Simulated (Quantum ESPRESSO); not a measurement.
The system is WO2.

```
CELL_PARAMETERS angstrom
1.51335 0.87373 4.57543
-1.51335 0.87373 4.57543
0.00000 -1.74747 4.57543
ATOMIC_POSITIONS crystal
W 0.00000 0.00000 0.00000
O 0.25200 0.25200 0.25200
O 0.74800 0.74800 0.74800
```

The cell was built by a generator and needn't be a form met in nature.

Program: Quantum ESPRESSO 7.5. Alike in all runs: task single point; potentials or basis PseudoDojo 0.4.1 SR PBE standard; spin collinear, ferromagnetic start; W d U = 3 eV; cell as given; k mesh 7 × 7 × 7; cutoff (eV) 1143; smearing gaussian 0.05 eV.

Problem. Order these runs on this cell by their band gap on the k mesh, lowest first.
A. level PW91+U
B. level revPBE+U
C. level LDA+U; form of the LDA correlation PZ81

Solution. C (metal), A (0.31 eV), B (0.46 eV).

Caveats: spin-orbit coupling is left out, which moves the levels of the heavy elements (some runs); an odd mesh through Γ misses points on the zone boundary, where band edges often lie (some runs).

Runs at the PBE level aren't shown here.

Wall time of the runs with 3 atoms in the input: LDA+U single point, 2.4 min; PW91+U single point, 3.1 min; revPBE+U single point, 3.1 min. They ran on 2 MPI ranks of Arm Neoverse V1. The times give a sense of scale, and aren't a controlled comparison. The hosts were shared, so the times are rough.
